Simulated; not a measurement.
HO, settings compared

input.yaml:

```yaml
crystal:
  lattice:
    - [0.0, 1.777484, 1.777484]
    - [1.777484, 0.0, 1.777484]
    - [1.777484, 1.777484, 0.0]
  atoms:
    - { symbol: H, position: [0.0, 0.0, 0.0] }
    - { symbol: O, position: [0.5, 0.5, 0.5] }
  symmetry: { tolerance: 0.0003 }
kpoints:
  mp_grid: { grid: [9, 9, 9], shift: [0, 0, 0] }
magnetization:
  spin_polarized: false
scf:
  occupations: { method: fermi_dirac }
hamiltonian:
  pseudopotentials: { kind: paw }
  xc: r2scan
basis:
  ecutwfc: 500
output:
  forces: true
  stress: true
  eigenvalues: true
relax:
  max_steps: 40
  cell: {}
```

Launch command:

```bash
dft run input.yaml --threads 1 --pin off --max-ram 2560MiB --backend cpu --events-out ev --progress --plain --runs-dir out
```

Origin of the cell: a known structure type with other elements, at an estimated volume, so it need not be a known compound.

The smearing width isn't typed, so it takes its default of 0.1 eV.

Output of this run (shortened):

```
SCF iter   1: F=—  HF=-579.375073 eV  Δρ=9.40e-3  dr2=7.57e-3  dr2_τ=9.93e-3
SCF iter   2: F=—  HF=-579.376717 eV  Δρ=5.20e-3  dr2=8.26e-4  dr2_τ=3.44e-4
SCF iter   3: F=—  HF=-579.378366 eV  Δρ=2.15e-3  dr2=1.59e-4  dr2_τ=2.63e-5
SCF iter   4: F=—  HF=-579.379312 eV  Δρ=8.99e-4  dr2=2.77e-5  dr2_τ=4.27e-6
SCF iter   5: F=—  HF=-579.379427 eV  Δρ=2.03e-4  dr2=2.19e-6  dr2_τ=1.50e-7
SCF iter   6: F=-579.379429 eV  HF=-579.379429 eV  Δρ=3.11e-5  dr2=8.54e-8  dr2_τ=1.76e-9
relax step   1: F+E_penalty+E_count = -579.379429 eV  Δ(F+E_penalty+E_count) = +0.000e0 eV  max|allowed force component| = 0.0 eV/Å  Δτ_max = 0.0000 Å  P = -18.213 GPa  Ω = 11.232 Å³  (6 SCF […]
relax step   2: F+E_penalty+E_count = -579.469154 eV  Δ(F+E_penalty+E_count) = -8.972e-2 eV  max|allowed force component| = 0.0 eV/Å  Δτ_max = 0.0000 Å  P = -2.863 GPa  Ω = 9.984 Å³  energy o […]
relax step   3: F+E_penalty+E_count = -579.470771 eV  Δ(F+E_penalty+E_count) = -1.617e-3 eV  max|allowed force component| = 0.0 eV/Å  Δτ_max = 0.0000 Å  P = +0.704 GPa  Ω = 9.781 Å³  energy o […]
relax step   4: F+E_penalty+E_count = -579.470813 eV  Δ(F+E_penalty+E_count) = -4.218e-5 eV  max|allowed force component| = 0.0 eV/Å  Δτ_max = 0.0000 Å  P = -0.023 GPa  Ω = 9.821 Å³  energy o […]
relax step   5: F+E_penalty+E_count = -579.468831 eV  Δ(F+E_penalty+E_count) = +1.982e-3 eV  max|allowed force component| = 0.0 eV/Å  Δτ_max = 0.0000 Å  P = +0.112 GPa  Ω = 9.821 Å³  stress off target by 1.12e-1 GPa […]
relax step   6: F+E_penalty+E_count = -579.468826 eV  Δ(F+E_penalty+E_count) = +5.657e-6 eV  max|allowed force component| = 0.0 eV/Å  Δτ_max = 0.0000 Å  P = +0.000 GPa  Ω = 9.827 Å³  energy o […]
relax step   7: F+E_penalty+E_count = -579.468836 eV  Δ(F+E_penalty+E_count) = -9.965e-6 eV  max|allowed force component| = 0.0 eV/Å  Δτ_max = 0.0000 Å  P = +0.001 GPa  Ω = 9.827 Å³  stress off target by 5.39e-4 GPa […]
SCF 7 converged in 4 iterations: F = -579.468836 eV  dr2 = 2.80e-12
basis re-selected at this cell: Δ(F+E_penalty+E_count) = -9.965e-6 eV, ΔP = +0.000 GPa vs the last step (what re-selecting the basis moved, of the pressure what is left beyond the Pulay corre […]
SCF converged after 4 iterations
Free energy (F): -579.468836 eV
Harris-Foulkes:  -579.468836 eV  (|F-HF|=1.59e-12)
Internal energy: -579.427693 eV  (E = F + TS)
E sigma→0 (E₀):  -579.448265 eV
Entropy (-TS):   -0.041142 eV (-20.571 meV/atom)
Fermi energy:    5.179159 eV
--- Per-component energies (eV) ---
  E_band       = -16.946924
  E_kinetic    = 182.480432
  E_local      = -265.594601  (includes V_loc(G=0)·N_el)
  E_nonlocal   = 49.035049
  E_hartree    = 80.066008
  E_xc         = -79.863510
  E_vxc        = -115.419020  (∫ρ·V_xc dr)
  E_paw        = -158.608489  (= ΣΔE_a)
  E_vpaw       = -35.135188  (= ΣTr[D̂ρ^β])
  E_aug_tail   = 0.000645  (compensation charges beyond the density's cutoff)
  E_vtau       = 7.553769  (kinetic-family band-sum trace: ∫τ·v_τ [+ j·A + Jᵃ·Aᵃ] dr)
  E_ewald      = -386.911286
  E_core_change = -0.031941  (= ΣΔE_core)
  E_smearing   = -0.041142  (= −TS)
  Σ components = -579.468836   (vs F -579.468836, Δ=0.00e0)
--- Forces (eV/Å), atoms counted from 1 ---
  atom   1  H     -0.000000     0.000000     0.000000
  atom   2  O      0.000000    -0.000000     0.000000
  max |Σ_I F_I| component: 0.0 eV/Å
--- Stress (GPa, compression-positive) ---
        0.000539      -0.000000      -0.000000
       -0.000000       0.000539      -0.000000
       -0.000000      -0.000000       0.000539
  P = ⅓ Tr σ = 0.0005 GPa (0.005 kbar)
--- Relaxed structure (5 steps of the walk, 5 accepted, 2 SCFs on fresh bases) ---
  F+E_penalty+E_count = -579.468836 eV   max|allowed force component| = 0.0 eV/Å   (the final SCF, on the basis selected at the relaxed cell)
  cell:  # Å, volume = 9.8267 Å³
    - [0.0, 1.700038, 1.700038]
    - [1.700038, 0.0, 1.700038]
    - [1.700038, 1.700038, 0.0]
  atoms:
    - { symbol: H, position: [0.0, 0.0, 0.0] }
    - { symbol: O, position: [0.5, 0.5, 0.5] }
```

The same input was run again with these changes:

1. `hamiltonian.xc` r2scan → pbesol; `crystal.symmetry` { tolerance: 0.0003 } → { detect: false }
2. `scf.convergence.dr2_threshold` default → 1.0e-08
3. `scf.occupations.method` fermi_dirac → tetrahedron
4. `hamiltonian.pseudopotentials` { kind: paw } → { kind: nc, accuracy: standard }

```json
{"run": "base", "end": "converged", "SCF iterations": "30", "volume (Å³/atom)": "4.91", "max force component (eV/Å)": "0.000", "moment (μB)": "–", "ΔE(σ→0) (meV/atom)": "0"}
{"run": "1", "end": "relaxation steps ran out", "SCF iterations": "219", "volume (Å³/atom)": "–", "max force component (eV/Å)": "–", "moment (μB)": "–", "ΔE(σ→0) (meV/atom)": "–"}
{"run": "2", "end": "converged", "SCF iterations": "32", "volume (Å³/atom)": "4.91", "max force component (eV/Å)": "0.000", "moment (μB)": "–", "ΔE(σ→0) (meV/atom)": "0.00"}
{"run": "3", "end": "converged", "SCF iterations": "43", "volume (Å³/atom)": "4.90", "max force component (eV/Å)": "0.000", "moment (μB)": "–", "ΔE(σ→0) (meV/atom)": "0.91"}
{"run": "4", "end": "relaxation steps ran out", "SCF iterations": "194", "volume (Å³/atom)": "–", "max force component (eV/Å)": "–", "moment (μB)": "–", "ΔE(σ→0) (meV/atom)": "–"}
```

Energies are compared only where functional, datasets, charge and starting cell are the same.

Caveats of the base run: no moments, though an odd count or open d shells may carry them; the k mesh is coarse if the cell is a metal; the relaxation held the start's symmetry, so the end may be a saddle point.

Run 3: forces and stress under tetrahedra may miss the slope of the energy.

The base run took 5.5 s on 1 thread of Arm Neoverse V1 (shared host), peak memory 0.28 GiB, from the program's own first density.
